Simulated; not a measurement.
**Si₄Ru polymorphs, one row open**

The calculation used an electronic-structure code, DFT PBE, scalar-relativistic, plane waves, PAW. Settings: cutoff 420 eV, Γ-centred meshes spaced at most about 0.3 Å⁻¹, and about 0.25 Å⁻¹ or finer for metals (2π included), Gaussian smearing. No spin polarisation.

Temperature and zero-point effects are left out. Rows are sorted by volume; energies count from the lowest form computed. Coordination counts Si atoms around Ru (those within 1.25 times the shortest such distance or 1.15 times the sum of covalent radii). The table shows 6 of 10 forms computed.

```
row      form    source  atoms  coordination  V (Å³/atom)  gap on mesh (eV)  ΔE (meV/atom)
  1  I4_1/amd  invented     10          Ru 8         15.6                 0            142
  2    P4/mmm  invented      5          Ru 8         15.6                 0              0
  3      Cmmm  invented      5          Ru 6         15.6                 0            325
  4    P4/mmm  invented      5          Ru 8         15.9                 0             95
  5     Im-3m  invented      5          Ru 8         16.7                 0              ?
  6     P-43m  invented      5          Ru 4         17.0                 0            684
```

The cell of row 5:

```
Si Ru
1.0
    -2.75422    2.75422    2.75422
     2.75422   -2.75422    2.75422
     2.75422    2.75422   -2.75422
Si Ru
4 1
Direct
  0.50000 0.50000 0.50000
  0.50000 0.00000 0.00000
  0.00000 0.00000 0.50000
  0.00000 0.50000 0.00000
  0.00000 0.00000 0.00000
```

Q: How far above the lowest form does the open row lie?

A: 0.48 eV/atom, which puts it above row 3 and below row 6. Counting Si atoms around Ru, row 5 and the lowest form (row 2) both have Ru 8. The lowest form (row 2) holds Si–Si units of three or more atoms (shortest 2.40 Å); in row 5 the shortest Si–Si distance is 2.75 Å, near bonding range too.

An observed structure of this formula, if there is one, may be missing.

Cells relaxed within their symmetry can be saddle points. Some candidate types were left out of the draw beforehand, so a known form may be missing.
